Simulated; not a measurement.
Structure: CsCdF3 in the cubic perovskite structure, at its r2SCAN minimum. Space group Pm-3m (No. 221), cubic; a = 4.476 Å in the conventional setting, 17.94 Å³ an atom. Cs is surrounded by 12 F at 3.17 Å; Cd is surrounded by 6 F at 2.24 Å; F is surrounded by 2 Cd at 2.24 Å and 4 Cs at 3.17 Å.

```xyz
5
Lattice="4.4764 0.0000 0.0000 0.0000 4.4764 0.0000 0.0000 0.0000 4.4764" Properties=species:S:1:pos:R:3 pbc="T T T"
Cs    0.0000    0.0000    0.0000
Cd    2.2382    2.2382    2.2382
F     2.2382    2.2382    0.0000
F     2.2382    0.0000    2.2382
F     0.0000    2.2382    2.2382
```

The questions ask for values computed with an electronic-structure code on this geometry. Note: simulated data, non-magnetic, for a generated structure that need not be the stable one.

Q: What gap does r2SCAN give, and where are the band edges?

A: With r2SCAN the valence top lies at R and the conduction bottom at Γ, 4.15 eV higher; the smallest vertical gap, at Γ, is 5.36 eV.

Q: What does HSE06 give for the gap (4×4×4 mesh)?

A: With HSE06 the valence top lies at R and the conduction bottom at Γ, 5.42 eV higher; the smallest vertical gap, at Γ, is 6.71 eV. The gap differs by +1.27 eV from r2SCAN's.

Q: Estimate the gap with DDH-PBE0 on 4×4×4.

A: DDH-PBE0 gives an indirect gap of 7.63 eV, from R to Γ; the least direct gap is 8.98 eV at Γ. The share of exact exchange is 0.376. The gap differs by +3.48 eV from r2SCAN's.

Q: Order these levels by the gap that they give, smallest first.
A. PBE
B. DDH-PBE0
C. LC-ωPBE
D. r2SCAN
E. HSE06
F. LDA
G. PBE0

A: F (3.08 eV), A (3.39 eV), D (4.15 eV), E (5.42 eV), G (6.16 eV), B (7.63 eV), C (11.00 eV).

Q: How strongly does the crystal screen a field with clamped ions (r2SCAN)?

A: ε∞: 2.51 in all directions. Born charges, averaged over directions: Cs +1.34, Cd +2.44, F -1.26 e.

Q: How do the levels compare, in gap and in cost?

A: r2SCAN covers 37 % of the step from PBE to HSE06, while HSE06 needs about 14 times r2SCAN's cost (on a coarser mesh). All these functionals give a gap of the same kind, indirect.

The meshes of the hybrids are coarse, so their gaps aren't converged to the digits shown.

Cost: 12 timed runs behind this (inputs of 5 atoms) took 1.8 to 65 s of wall time each (median 16 s), on 4 threads of Intel Xeon at 2.7 GHz. For example: LDA single point, 1.8 s; PBE band structure, 2.7 s; r2SCAN relaxation, 12 s; PBE relaxation, 20 s; HSE06 single point, 54 s; PBE0 single point, 57 s. Launch command: `dft run input.yaml --threads 4 --pin off --max-ram 7372MiB --backend cpu --events-out ev --progress --plain --runs-dir out`. Each time covers all that its run computed. The hosts were shared, so the times are rough. The program was a development build.
